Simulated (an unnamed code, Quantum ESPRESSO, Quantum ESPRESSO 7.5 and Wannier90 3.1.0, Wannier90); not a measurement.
# straight C chain, spacing 1.28 Å: Wannier functions and conductance

Wanted: localised orbitals and the quantum conductance of this wire: straight C chain, spacing 1.28 Å.

Method: plane-wave DFT, PBEsol, GBRV ultrasoft pseudopotentials (cross-check by the unnamed code with PAW datasets), in Quantum ESPRESSO 7.5 and Wannier90 3.1.0.

### 1. Set-up

The cell holds 1 atom: 1 C. Its edges and angles: a = 8.000 Å, b = 8.000 Å, c = 1.280 Å, α = 90.0°, β = 90.0°, γ = 90.0°. Vacuum lies along a and b. The structure's axis is c.

### 2. SCF with pw.x

Contents of scf.in:

```
&control
  prefix = 'scf'
  outdir = './out'
  pseudo_dir = './pseudo'
  calculation = 'scf'
  tprnfor = .true.
/
&system
  ibrav = 0
  nat = 1
  ntyp = 1
  ecutwfc = 34
  ecutrho = 170
  occupations = 'smearing'
  smearing = 'mv'
  degauss = 0.005
/
&electrons
  conv_thr = 1e-07
  mixing_beta = 0.4
  electron_maxstep = 120
  mixing_mode = 'local-TF'
/
ATOMIC_SPECIES
  C   12.0110  c_pbesol_v1.2.uspp.F.UPF
CELL_PARAMETERS angstrom
  8.00000000000000 0.00000000000000 0.00000000000000
  0.00000000000000 8.00000000000000 0.00000000000000
  0.00000000000000 0.00000000000000 1.28000000000000
ATOMIC_POSITIONS crystal
  C   0.000000000000 0.000000000000 0.000000000000
K_POINTS automatic
  1 1 56 0 0 0
```

Launch:

```sh
$ OMP_NUM_THREADS=1 mpirun -n 4 pw.x -nk 4 -in scf.in > scf.out
```

The program printed:

```text
Program PWSCF v.7.5 starts
[citation notice left out]

     Parallel version (MPI & OpenMP), running on       4 processor cores
     Number of MPI processes:                 4
     Threads/MPI process:                     1

     MPI processes distributed on     1 nodes
[...]
Current dimensions of program PWSCF are:
     Max number of different atomic species (ntypx) = 10
     Max number of k-points (npk) =  40000
     Max angular momentum in pseudopotentials (lmaxx) =  4
     Message from routine setup:
     using ibrav=0 with symmetry is DISCOURAGED, use correct ibrav instead

     K-points division:     npool     =       4
     Subspace diagonalization in iterative solution of the eigenvalue problem:
     a serial algorithm will be used

     G-vector sticks info
     --------------------
     sticks:   dense  smooth     PW     G-vecs:    dense   smooth      PW
     Sum        3093    2469    933                20471    14917    3393

     Using Slab Decomposition

     bravais-lattice index     =            0
     lattice parameter (alat)  =      15.1178  a.u.
     unit-cell volume          =     552.8236 (a.u.)^3
     number of atoms/cell      =            1
     number of atomic types    =            1
     number of electrons       =         4.00
     number of Kohn-Sham states=            6
     kinetic-energy cutoff     =      34.0000  Ry
     charge density cutoff     =     170.0000  Ry
     scf convergence threshold =      1.0E-07
     mixing beta               =       0.4000
     number of iterations used =            8  local-TF  mixing
     Exchange-correlation= SLA  PW   PSX  PSC
                           (   1   4  10   8   0   0   0)

     celldm(1)=  15.117809  celldm(2)=   0.000000  celldm(3)=   0.000000
     celldm(4)=   0.000000  celldm(5)=   0.000000  celldm(6)=   0.000000

     crystal axes: (cart. coord. in units of alat)
               a(1) = (   1.000000   0.000000   0.000000 )
               a(2) = (   0.000000   1.000000   0.000000 )
               a(3) = (   0.000000   0.000000   0.160000 )

     reciprocal axes: (cart. coord. in units 2 pi/alat)
               b(1) = (  1.000000  0.000000  0.000000 )
               b(2) = (  0.000000  1.000000  0.000000 )
               b(3) = (  0.000000  0.000000  6.250000 )

     PseudoPot. # 1 for C  read from file:
     ./pseudo/c_pbesol_v1.2.uspp.F.UPF
     Pseudo is Ultrasoft + core correction, Zval =  4.0
     Generated by new atomic code, or converted to UPF format
     Using radial grid of  721 points,  4 beta functions with:
                l(1) =   0
                l(2) =   0
                l(3) =   1
                l(4) =   1
     Q(r) pseudized with  8 coefficients,  rinner =    1.100   1.100   1.100

     atomic species   valence    mass     pseudopotential
     C                 4.00    12.01100     C ( 1.00)

     16 Sym. Ops., with inversion, found

   Cartesian axes

     site n.     atom                  positions (alat units)
         1        C      tau(   1) = (   0.0000000   0.0000000   0.0000000  )

     number of k points=    29  Marzari-Vanderbilt smearing, width (Ry)=  0.0050
                       cart. coord. in units 2pi/alat
        k(    1) = (   0.0000000   0.0000000   0.0000000), wk =   0.0357143
        k(    2) = (   0.0000000   0.0000000   0.1116071), wk =   0.0714286
        k(    3) = (   0.0000000   0.0000000   0.2232143), wk =   0.0714286
        k(    4) = (   0.0000000   0.0000000   0.3348214), wk =   0.0714286
        k(    5) = (   0.0000000   0.0000000   0.4464286), wk =   0.0714286
        k(    6) = (   0.0000000   0.0000000   0.5580357), wk =   0.0714286
        k(    7) = (   0.0000000   0.0000000   0.6696429), wk =   0.0714286
        k(    8) = (   0.0000000   0.0000000   0.7812500), wk =   0.0714286
        k(    9) = (   0.0000000   0.0000000   0.8928571), wk =   0.0714286
        k(   10) = (   0.0000000   0.0000000   1.0044643), wk =   0.0714286
[...]
k(   29) = (   0.0000000   0.0000000  -3.1250000), wk =   0.0357143

     Dense  grid:    20471 G-vectors     FFT dimensions: (  64,  64,  12)

     Smooth grid:    14917 G-vectors     FFT dimensions: (  60,  60,   9)

     Estimated max dynamical RAM per process >      22.58 MB

     Estimated total dynamical RAM >      75.31 MB

     Initial potential from superposition of free atoms

     starting charge       4.0000, renormalised to       4.0000

     negative rho (up, down):  2.365E-06 0.000E+00
     Starting wfcs are    4 randomized atomic wfcs +    2 random wfcs

     total cpu time spent up to now is        1.2 secs

     per-process dynamical memory:    16.2 Mb

     Self-consistent Calculation

     iteration #  1     ecut=    34.00 Ry     beta= 0.40
     Davidson diagonalization with overlap
     ethr =  1.00E-02,  avg # of iterations =  5.9

     negative rho (up, down):  1.141E-07 0.000E+00

     total cpu time spent up to now is        1.6 secs

     total energy              =     -11.42529113 Ry
     estimated scf accuracy    <       0.13519928 Ry

     iteration #  2     ecut=    34.00 Ry     beta= 0.40
[...]
total energy              =     -11.38362540 Ry
     estimated scf accuracy    <       0.07185762 Ry

     iteration #  3     ecut=    34.00 Ry     beta= 0.40
[...]
total energy              =     -11.39448432 Ry
     estimated scf accuracy    <       0.00475684 Ry

     iteration #  4     ecut=    34.00 Ry     beta= 0.40
[...]
total energy              =     -11.39264938 Ry
     estimated scf accuracy    <       0.00356203 Ry

     iteration #  5     ecut=    34.00 Ry     beta= 0.40
[...]
negative rho (up, down):  7.056E-04 0.000E+00

[...]
total energy              =     -11.39345681 Ry
     estimated scf accuracy    <       0.00044863 Ry

     iteration #  6     ecut=    34.00 Ry     beta= 0.40
[...]
negative rho (up, down):  3.777E-04 0.000E+00

[...]
total energy              =     -11.39348524 Ry
     estimated scf accuracy    <       0.00015187 Ry

     iteration #  7     ecut=    34.00 Ry     beta= 0.40
[...]
negative rho (up, down):  1.898E-04 0.000E+00

[...]
total energy              =     -11.39354945 Ry
     estimated scf accuracy    <       0.00000628 Ry

     iteration #  8     ecut=    34.00 Ry     beta= 0.40
[...]
negative rho (up, down):  1.202E-04 0.000E+00

[...]
total energy              =     -11.39355022 Ry
     estimated scf accuracy    <       0.00000031 Ry

     iteration #  9     ecut=    34.00 Ry     beta= 0.40
[...]
negative rho (up, down):  1.045E-04 0.000E+00

[...]
total energy              =     -11.39355026 Ry
     estimated scf accuracy    <       0.00000019 Ry

     iteration # 10     ecut=    34.00 Ry     beta= 0.40
[...]
negative rho (up, down):  1.061E-04 0.000E+00

[...]
End of self-consistent calculation

          k = 0.0000 0.0000 0.0000 (  1865 PWs)   bands (ev):

   -20.1993  -9.3482  -9.3482   0.2077   2.2774   2.6195

          k = 0.0000 0.0000 0.1116 (  1857 PWs)   bands (ev):

   -20.1828  -9.3205  -9.3205   0.2359   2.3066   2.6486

          k = 0.0000 0.0000 0.2232 (  1861 PWs)   bands (ev):

   -20.1333  -9.2376  -9.2376   0.3202   2.3946   2.7357

          k = 0.0000 0.0000 0.3348 (  1853 PWs)   bands (ev):

   -20.0510  -9.0995  -9.0995   0.4608   2.5407   2.8810

          k = 0.0000 0.0000 0.4464 (  1861 PWs)   bands (ev):

   -19.9365  -8.9063  -8.9063   0.6573   2.7461   3.0844

          k = 0.0000 0.0000 0.5580 (  1877 PWs)   bands (ev):

   -19.7901  -8.6581  -8.6581   0.9095   3.0092   3.3458

[...]
the Fermi energy is    -4.0025 ev

!    total energy              =     -11.39355025 Ry
     estimated scf accuracy    <          4.7E-09 Ry
     smearing contrib. (-TS)   =      -0.00011721 Ry
     internal energy E=F+TS    =     -11.39343305 Ry

     The total energy is F=E-TS. E is the sum of the following terms:
     one-electron contribution =     -27.36171957 Ry
     hartree contribution      =      14.09690970 Ry
     xc contribution           =      -3.50131992 Ry
     ewald contribution        =       5.37269675 Ry

     convergence has been achieved in  10 iterations

     negative rho (up, down):  1.061E-04 0.000E+00

     Forces acting on atoms (cartesian axes, Ry/au):

     atom    1 type  1   force =     0.00000000    0.00000000    0.00000000

     Total force =     0.000000     Total SCF correction =     0.000000

[...]
=------------------------------------------------------------------------------=
   JOB DONE.
=------------------------------------------------------------------------------=
```

Wall time 4.5 s (4 MPI ranks of AMD EPYC 7R43, shared host); peak memory 0.25 GiB.

Read from the output:

- free energy: -155.0171 eV
- Fermi energy: -4.003 eV

The run needed 10 iterations to bring the estimated error under 1e-07 Ry.

### 3. Full uniform mesh without symmetry

Wannier90 needs the states on a whole uniform mesh, listed point by point, without symmetry.

Contents of nscf.in:

```
&control
  prefix = 'nscf'
  outdir = './out'
  pseudo_dir = './pseudo'
  calculation = 'nscf'
/
&system
  ibrav = 0
  nat = 1
  ntyp = 1
  ecutwfc = 34
  ecutrho = 170
  occupations = 'smearing'
  smearing = 'mv'
  degauss = 0.005
  nosym = .true.
  noinv = .true.
  nbnd = 26
/
&electrons
  conv_thr = 1e-08
  mixing_beta = 0.4
  electron_maxstep = 120
  mixing_mode = 'local-TF'
  diago_full_acc = .true.
/
ATOMIC_SPECIES
  C   12.0110  c_pbesol_v1.2.uspp.F.UPF
CELL_PARAMETERS angstrom
  8.00000000000000 0.00000000000000 0.00000000000000
  0.00000000000000 8.00000000000000 0.00000000000000
  0.00000000000000 0.00000000000000 1.28000000000000
ATOMIC_POSITIONS crystal
  C   0.000000000000 0.000000000000 0.000000000000
K_POINTS crystal
28
  0.0000000000 0.0000000000 0.0000000000 0.0357142857
  0.0000000000 0.0000000000 0.0357142857 0.0357142857
  0.0000000000 0.0000000000 0.0714285714 0.0357142857
  0.0000000000 0.0000000000 0.1071428571 0.0357142857
  0.0000000000 0.0000000000 0.1428571429 0.0357142857
  0.0000000000 0.0000000000 0.1785714286 0.0357142857
  0.0000000000 0.0000000000 0.2142857143 0.0357142857
  0.0000000000 0.0000000000 0.2500000000 0.0357142857
  0.0000000000 0.0000000000 0.2857142857 0.0357142857
  0.0000000000 0.0000000000 0.3214285714 0.0357142857
  0.0000000000 0.0000000000 0.3571428571 0.0357142857
  0.0000000000 0.0000000000 0.3928571429 0.0357142857
  0.0000000000 0.0000000000 0.4285714286 0.0357142857
  0.0000000000 0.0000000000 0.4642857143 0.0357142857
  0.0000000000 0.0000000000 0.5000000000 0.0357142857
  0.0000000000 0.0000000000 0.5357142857 0.0357142857
  0.0000000000 0.0000000000 0.5714285714 0.0357142857
  0.0000000000 0.0000000000 0.6071428571 0.0357142857
  0.0000000000 0.0000000000 0.6428571429 0.0357142857
  0.0000000000 0.0000000000 0.6785714286 0.0357142857
  0.0000000000 0.0000000000 0.7142857143 0.0357142857
  0.0000000000 0.0000000000 0.7500000000 0.0357142857
  0.0000000000 0.0000000000 0.7857142857 0.0357142857
  0.0000000000 0.0000000000 0.8214285714 0.0357142857
  0.0000000000 0.0000000000 0.8571428571 0.0357142857
  0.0000000000 0.0000000000 0.8928571429 0.0357142857
  0.0000000000 0.0000000000 0.9285714286 0.0357142857
  0.0000000000 0.0000000000 0.9642857143 0.0357142857
```

Launch:

```sh
$ cp -r out/scf.save out/nscf.save
$ cp out/scf.xml out/nscf.xml
$ OMP_NUM_THREADS=1 mpirun -n 4 pw.x -nk 1 -in nscf.in > nscf.out
```

The program printed:

```text
[banner, memory and clock lines left out]
Program PWSCF v.7.5 starts
[citation notice left out]

[...]
bravais-lattice index     =            0
     lattice parameter (alat)  =      15.1178  a.u.
     unit-cell volume          =     552.8236 (a.u.)^3
     number of atoms/cell      =            1
     number of atomic types    =            1
     number of electrons       =         4.00
     number of Kohn-Sham states=           26
     kinetic-energy cutoff     =      34.0000  Ry
     charge density cutoff     =     170.0000  Ry
     Exchange-correlation= SLA  PW   PSX  PSC
                           (   1   4  10   8   0   0   0)

[...]
PseudoPot. # 1 for C  read from file:
     ./pseudo/c_pbesol_v1.2.uspp.F.UPF
     Pseudo is Ultrasoft + core correction, Zval =  4.0
     Generated by new atomic code, or converted to UPF format
     Using radial grid of  721 points,  4 beta functions with:
                l(1) =   0
                l(2) =   0
                l(3) =   1
                l(4) =   1
     Q(r) pseudized with  8 coefficients,  rinner =    1.100   1.100   1.100

     atomic species   valence    mass     pseudopotential
     C                 4.00    12.01100     C ( 1.00)

     No symmetry found

[...]
number of k points=    28  Marzari-Vanderbilt smearing, width (Ry)=  0.0050
[...]
Dense  grid:    20471 G-vectors     FFT dimensions: (  64,  64,  12)

     Smooth grid:    14917 G-vectors     FFT dimensions: (  60,  60,   9)

     The potential is recalculated from file :
     ./out/nscf.save/charge-density

     negative rho (up, down):  1.061E-04 0.000E+00
     Starting wfcs are    4 randomized atomic wfcs +   22 random wfcs

     Band Structure Calculation
     Davidson diagonalization with overlap

     ethr =  2.50E-10,  avg # of iterations = 30.0

     End of band structure calculation

          k = 0.0000 0.0000 0.0000 (  1865 PWs)   bands (ev):

   -20.1980  -9.3471  -9.3471   0.2078   2.2767   2.6198   2.6198   3.2611
     3.7345   5.1337   5.1337   6.1060   7.2380   9.3990   9.7082   9.7082
    10.3933  11.5339  11.5964  11.5964  11.6693  13.3460  13.3460  15.5939
    16.6846  17.4926

          k = 0.0000 0.0000 0.2232 (  1861 PWs)   bands (ev):

   -20.1319  -9.2365  -9.2365   0.3203   2.3938   2.7361   2.7361   3.3713
     3.8516   5.2501   5.2501   6.2125   7.3551   9.5161   9.8247   9.8247
    10.5062  11.6510  11.7134  11.7134  11.7864  13.4604  13.4604  15.6740
    16.8016  17.6096

[...]
the Fermi energy is    -4.0014 ev
     (compare with:    -4.0025 eV, computed in scf)

[...]
```

Wall time 7.7 s (4 MPI ranks); peak memory 0.2 GiB; 29 s of CPU time.

This step gave:

| Quantity | Value |
| --- | --- |
| Fermi energy | -4.001 eV |

The program's own clock; routines nest. Time by routine:

```
    routine  wall time (s)  calls
      PWSCF            6.7      1
  electrons           5.93      1
    c_bands           5.93      1
    cegterg           5.64     56
      h_psi           4.13    925
   vloc_psi           3.99    925
       fftw            3.7  26088
    cdiaghg           0.74    869
   init_run           0.59      1
    potinit            0.3      1
       ffts           0.29      1
interpolate           0.29      1
     hinit0           0.26      1
        fft           0.22     13
```

### 4. Neighbour list from wannier90 -pp, with dis_win_max − E_F = 9.0

A first try, with customary settings: the .win file sets projections and windows, and states in the frozen window are kept exactly.

Contents of wan_try.win:

```
num_wann = 4
num_bands = 26
num_iter = 200
num_print_cycles = 20
conv_tol = 1e-8
conv_window = 5
guiding_centres = true
dis_num_iter = 1500
dis_conv_tol = 1e-8
dis_win_min = -15.0025
dis_win_max = 4.9975
dis_froz_max = -2.5025
search_shells = 120
fermi_energy = -4.0025

transport = true
transport_mode = bulk
one_dim_axis = z
dist_cutoff = 17.82
dist_cutoff_mode = one_dim
tran_win_min = -4.0
tran_win_max = 2.0
tran_energy_step = 0.02

bands_plot = true
bands_num_points = 96
begin kpoint_path
G 0.0 0.0 0.0 Z 0.0 0.0 0.5
end kpoint_path

begin projections
C:s;p
end projections

begin unit_cell_cart
ang
  8.0000000000 0.0000000000 0.0000000000
  0.0000000000 8.0000000000 0.0000000000
  0.0000000000 0.0000000000 1.2800000000
end unit_cell_cart

begin atoms_frac
  C  0.0000000000 0.0000000000 0.0000000000
end atoms_frac

mp_grid = 1 1 28
begin kpoints
  0.0 0.0 0.0000000000
  0.0 0.0 0.0357142857
  0.0 0.0 0.0714285714
  0.0 0.0 0.1071428571
  0.0 0.0 0.1428571429
  0.0 0.0 0.1785714286
  0.0 0.0 0.2142857143
  0.0 0.0 0.2500000000
  0.0 0.0 0.2857142857
  0.0 0.0 0.3214285714
  0.0 0.0 0.3571428571
  0.0 0.0 0.3928571429
  0.0 0.0 0.4285714286
  0.0 0.0 0.4642857143
  0.0 0.0 0.5000000000
  0.0 0.0 0.5357142857
  0.0 0.0 0.5714285714
  0.0 0.0 0.6071428571
  0.0 0.0 0.6428571429
  0.0 0.0 0.6785714286
  0.0 0.0 0.7142857143
  0.0 0.0 0.7500000000
  0.0 0.0 0.7857142857
  0.0 0.0 0.8214285714
  0.0 0.0 0.8571428571
  0.0 0.0 0.8928571429
  0.0 0.0 0.9285714286
  0.0 0.0 0.9642857143
end kpoints
```

Launch:

```sh
$ OMP_NUM_THREADS=1 wannier90.x -pp wan_try > wan_try.pp.log
```

### 5. Overlaps and projections

The follow-up step for that run.

Contents of wan_try.p2w.in:

```
&inputpp
  prefix = 'nscf'
  outdir = './out'
  seedname = 'wan_try'
  write_mmn = .true.
  write_amn = .true.
  write_unk = .false.
/
```

Launch:

```sh
$ OMP_NUM_THREADS=1 mpirun -n 4 pw2wannier90.x -in wan_try.p2w.in > wan_try.p2w.out
```

The job ended after 4 s (4 MPI ranks; peak memory 0.18 GiB).

[end of part 1 of 6]

[Logs are printed without paths, hosts, clocks, repeated set-up lines and the standing remarks that a program may print on its own settings, such as how far it seeks lower states.]

[Hosts, paths, dates, database ids (printed as entryN), source tags and the programs' standing remarks are cut or masked in the printed files.]

[Maps of the electrostatic potential energy from the unnamed code leave out the sawtooth potential of an applied field or a dipole correction, so their vacuum need not be flat; planar profiles and work functions include it.]
